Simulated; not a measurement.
**Structures of MnH₃: which is lowest?**

Plane-wave DFT with scalar-relativistic PAW potentials, cutoff 420 eV, Γ-centred meshes chosen by cell and gap, Gaussian smearing with energies taken to zero width. Every cell was relaxed (cell and atoms) in a run of its own, within the symmetry of its start. Functional: PBE.

Relaxed structures (starts from databases or built by putting these elements on another compound's sites):
A. R-3c, 8 atoms in the computed cell, a = 4.372 Å, c = 11.551 Å; sites (symmetry × multiplicity) Mn -3. × 6, H .2 × 18; start: built
B. Pm-3n, 8 atoms in the computed cell, a = 3.378 Å; sites (symmetry × multiplicity) Mn m-3. × 2, H -4m.2 × 6; start: built

**Question.** Rank them by energy. Could pressure change the order?

**Answer.**
```tsv
structure	group	E − E(lowest) (meV/atom)	V (Å³/atom)	gap on mesh (eV)
A	R-3c	0.0	7.97	0.00
B	Pm-3n	71	4.82	0.00
```

A is lowest, 71 meV/atom under B. B is denser by 3.15 Å³/atom, so pressure favours it: ΔE/ΔV, with ΔE in eV and 1 eV/Å³ = 160.2 GPa, gives about 3.6 GPa for equal enthalpy if both cells were rigid, a rough figure since the two compress differently. Other structures may lie lower than all of these, and vibrations aren't counted.

Only parallel moments were tried here. Magnetic cells started from one order each; another order can shift an energy by tens of meV per atom.

Cost: of two timed runs behind this (PBE cell relaxation; inputs of 8 atoms), the shorter took 63 s of wall time and the longer 2.6 min, on one thread of Intel Xeon Platinum 8259CL (Skylake/Cascade Lake). Launch command: `dft run input.yaml --threads 1 --pin off --max-ram 2560MiB --backend cpu --events-out ev --progress --plain --runs-dir out`. The hosts were shared, so the times are rough. The program was a development build.
